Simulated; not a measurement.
CSiFF as a chair-type functionalised monolayer was relaxed with 5 functionals, cell and atoms free, the symmetry of the start kept (meshes: PBE 12×12×1, r2SCAN 12×12×1, PBEsol 12×12×1, LDA 12×12×1, HSE06 6×6×1). Computed, not measured; no magnetism was allowed, and whether the structure is a known phase isn't checked.

The PBE result:
```
CELL_PARAMETERS angstrom
3.16928 0.00000 0.00000
-1.58464 2.74468 0.00000
0.00000 0.00000 30.39587
ATOMIC_POSITIONS crystal
C 0.33333 0.66667 0.33733
Si 0.66667 0.33333 0.31863
F 0.33333 0.66667 0.38453
F 0.66667 0.33333 0.26590
```
Periodic in the plane only; c spans the vacuum.

In-plane lattice: a = 3.169 Å, b = 3.169 Å, γ = 120.0°; thickness between the outer nuclei 3.61 Å. Around C lie 1 F at 1.43 Å; around Si lie 1 F at 1.60 Å; around F lie 1 C at 1.43 Å; around F lie 1 Si at 1.60 Å.

Problem. What lattice does r2SCAN give?

Solution. a = 3.138 Å; the area differs by -2.0 % from PBE's. C is surrounded by 1 F at 1.43 Å; Si is surrounded by 1 F at 1.59 Å; F is surrounded by 1 C at 1.43 Å (further sites aren't listed).

Problem. How does the cell change with PBEsol?

Solution. a = 3.145 Å; the area differs by -1.5 % from PBE's. C has 1 F at 1.42 Å; Si has 1 F at 1.59 Å; F has 1 C at 1.42 Å (further sites aren't listed).

Problem. Held at the r2SCAN cell, what mean stress do LDA and PBE find, and does its sign point to their own minimum?

Solution. Yes. LDA -1.16 N/m, and its relaxed area is -1.5 % from r2SCAN's; PBE +1.64 N/m, and its relaxed area is +2.0 % from r2SCAN's. Compression counts positive, so a positive stress asks for a larger cell.

Wall-clock times with 4 atoms in the input: LDA single point, 3.3 s; PBE band structure, 4.3 s; LDA relaxation, 12 s; PBEsol relaxation, 13 s; PBE relaxation, 22 s; r2SCAN relaxation, 25 s; HSE06 relaxation, 3 min. They ran on 4 threads of Arm Neoverse V2. Launch command: `dft run input.yaml --threads 4 --pin off --max-ram 5529MiB --backend cpu --events-out ev --progress --plain --runs-dir out`. The times give a sense of scale, and aren't a controlled comparison. The hosts were shared with other jobs. The program was a development build.
